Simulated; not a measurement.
# TePt: the effect of target pressure

Crystal: TePt.

```
Pt Te
1.0
     3.55919    0.00000    0.00000
     0.00000    3.55919    0.00000
     0.00000    0.00000    3.55919
Pt Te
1 1
Direct
  0.00000 0.00000 0.00000
  0.50000 0.50000 0.50000
```

Measurements of this composition are mostly on another form, of space group No. 166.

Alike in all runs:

```yaml
Program: an electronic-structure code
Task: relaxation of cell and atoms
Functional: r2SCAN
Potentials_or_basis: built-in PAW
Cutoff: "500 eV (not typed: the program's choice for these potentials)"
k_mesh: 8 × 8 × 8
Occupations: fermi-dirac, width 0.05 eV
Spin: no spin polarisation
```

Each run relaxes the cell or the atoms first.

| target pressure | relaxed volume (Å³/atom) |
| --- | --- |
| 0 GPa | 20.12 |
| 2 GPa | ? |
| 5 GPa | 19.44 |
| 10 GPa | 18.88 |
| 20 GPa | 17.99 |
| 30 GPa | 17.28 |

Problem. What does the run with target pressure 2 GPa give?

Solution. Relaxed volume 19.83 Å³/atom.

Worked out: In Murnaghan's law V^(-B') rises as a straight line in P. The other rows fit best with B' = 4.6, V0 = 20.11 Å³/atom and B0 = 137 GPa, which gives 19.83 Å³/atom at 2 GPa, against the run's 19.83.

Caveats: the plane-wave basis is chosen anew once the cell has moved, so the energies of steps on either side of that aren't comparable; the PAW data sets come from PBE, with cores solved anew for the run's functional, which leaves a small shift of forces and pressure; the volume moved by over 15 % (some runs).

Cost: 6 timed runs behind this (r2SCAN cell relaxation; inputs of 2 atoms) took 13 to 17 s of wall time each (median 15 s), on 2 threads of Arm Neoverse V1. Launch command: `dft run input.yaml --threads 2 --pin off --max-ram 5632MiB --backend cpu --events-out ev --progress --plain --runs-dir out`. The hosts were shared, so the times are rough. The program was a development build.
